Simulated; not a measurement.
AlGa3Sb2 polymorphs, one row open

Theory: DFT PBE, scalar-relativistic, plane waves, PAW. All cells share a 420 eV cutoff and Γ-centred k meshes spaced at most about 0.3 Å⁻¹ (about 0.25 or finer for metals, 2π included). No spin polarisation.

These are static total energies at zero pressure. Rows are sorted by volume; energies count from the lowest form computed. Coordination counts Sb atoms around Al and Ga (those within 1.25 times the shortest such distance or 1.15 times the sum of covalent radii; the shortest distance is added where it is long for a bond; a slash parts the counts of unlike sites).

```csv
row,form,source,atoms,coordination,V (Å³/atom),gap on mesh (eV),ΔE (meV/atom)
1,P-3m1,invented,6,"Al 6, Ga 3/6 from 3.9 Å",23.0,0,8
2,P4mm,invented,6,"Al 5, Ga 1/5",23.5,0,10
3,P3m1,invented,6,"Al 3, Ga 3",23.6,0,0
4,Ibam,invented,12,"Al 4, Ga 4 from 3.2 Å/1+4",25.0,0,43
5,Cmm2,invented,6,"Al 2, Ga 2 from 3.1 Å/2+2",25.3,0,92
6,P3m1,invented,6,"Al 6 from 4.3 Å, Ga 1/3/4",28.9,0,?
```

The cell of row 6:

```cif
data_structure
_symmetry_space_group_name_H-M 'P3m1'
_symmetry_Int_Tables_number 156
_cell_length_a 4.2716
_cell_length_b 4.2716
_cell_length_c 10.9619
_cell_angle_alpha 90.000
_cell_angle_beta 90.000
_cell_angle_gamma 120.000
_cell_volume 173.22
loop_
_atom_site_label
_atom_site_type_symbol
_atom_site_symmetry_multiplicity
_atom_site_Wyckoff_symbol
_atom_site_fract_x
_atom_site_fract_y
_atom_site_fract_z
_atom_site_occupancy
Al1 Al 1 b 0.33333 0.66667 0.67696 1
Ga1 Ga 1 a 0.00000 0.00000 0.24597 1
Ga2 Ga 1 c 0.66667 0.33333 0.58049 1
Ga3 Ga 1 b 0.33333 0.66667 0.90830 1
Sb1 Sb 1 a 0.00000 0.00000 0.00150 1
Sb2 Sb 1 c 0.66667 0.33333 0.33678 1
```

Question: How far above the lowest form does the open row lie?

Answer: 17 meV/atom, which puts it above row 2 and below row 4. Counting Sb atoms around Al and Ga, row 6 has Al 6 from 4.3 Å, Ga 1/3/4 and the lowest form (row 3) has Al 3, Ga 3.

An observed structure of this formula, if there is one, may be missing.

The k mesh leaves some 4 meV/atom of noise in the energy of each metallic cell. These runs have no spin–orbit coupling, which can matter for Sb. Cells relaxed within their symmetry can be saddle points. Some structure types and database cells were kept out of the candidates from the start, so a known form may be missing.
